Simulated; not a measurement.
Theory: DFT PBE, scalar-relativistic, plane waves, PAW, and for the lanthanide a 4f-in-core norm-conserving potential. All cells share a 690 eV cutoff and Γ-centred k meshes spaced at most about 0.3 Å⁻¹ (2π included). No spin polarisation in the final relaxations.

These are static total energies at zero pressure.

Two relaxed structures of KSmF₄:

1.

```
CELL_PARAMETERS angstrom
3.92923 0.00000 0.00000
-1.96462 3.40282 0.00000
0.00000 0.00000 6.51959
ATOMIC_POSITIONS crystal
K 0.00000 0.00000 0.50000
Sm 0.00000 0.00000 0.00000
F 0.33333 0.66667 0.80696
F 0.66667 0.33333 0.80696
F 0.66667 0.33333 0.19304
F 0.33333 0.66667 0.19304
```

2.

```
CELL_PARAMETERS angstrom
3.45215 0.00000 0.00000
0.00000 3.45215 0.00000
0.00000 0.00000 7.43010
ATOMIC_POSITIONS crystal
K 0.50000 0.50000 0.50000
Sm 0.00000 0.00000 0.00000
F 0.00000 0.00000 0.70439
F 0.50000 0.50000 0.14607
F 0.50000 0.50000 0.85393
F 0.00000 0.00000 0.29561
```

Question: Which form is favoured at zero pressure, and by what margin per atom?

Answer: Cell 2 is lower, by 107 meV/atom. Cell 1 has space group P6/mmm (No. 191), 14.5 Å³/atom and a gap of 4.05 eV on its mesh; cell 2 has space group P4/mmm (No. 123), 14.8 Å³/atom and a gap of 2.15 eV. Counting F atoms around K and Sm (those within 1.25 times the shortest such distance or 1.15 times the sum of covalent radii, 1.27 where that leaves under three; a plus sign parts nearer from farther groups), cell 1 has K 12, Sm 12 and cell 2 has K 2+8, Sm 2+8. In cell 1, around K lie 12 F at 3.03 Å and 2 Sm at 3.26 Å; Sm has 12 F at 2.59 Å and 2 K at 3.26 Å; F has 3 F at 2.27 Å, 1 F at 2.52 Å, 3 Sm at 2.59 Å and 3 K at 3.03 Å. In cell 2, K is surrounded by 2 F at 2.63 Å, 8 F at 2.87 Å and 4 K at 3.45 Å; around Sm lie 2 F at 2.20 Å and 8 F at 2.67 Å; around F on its first site lie 1 Sm at 2.20 Å, 4 F at 2.68 Å and 4 K at 2.87 Å; 1 more site not described. Both come from invented guesses. The part of the Crystallography Open Database at hand lists KSmF4 in space group No. 62, which no cell shown has.

Kohn–Sham gaps at this level usually fall short of measured ones. Cells relaxed within their symmetry can be saddle points.

The lanthanide is trivalent by construction, without f bands, f moments or other valences.

Timing: of two of the runs behind this (PBE cell relaxation; inputs of 6 atoms), the shorter took 27 s of wall time and the longer 66 s, on one thread of Arm Neoverse V1. Launch command: `dft run input.yaml --threads 1 --pin off --max-ram 2560MiB --backend cpu --events-out ev --progress --plain --runs-dir out`. The hosts were shared with other jobs. The program was a development build.
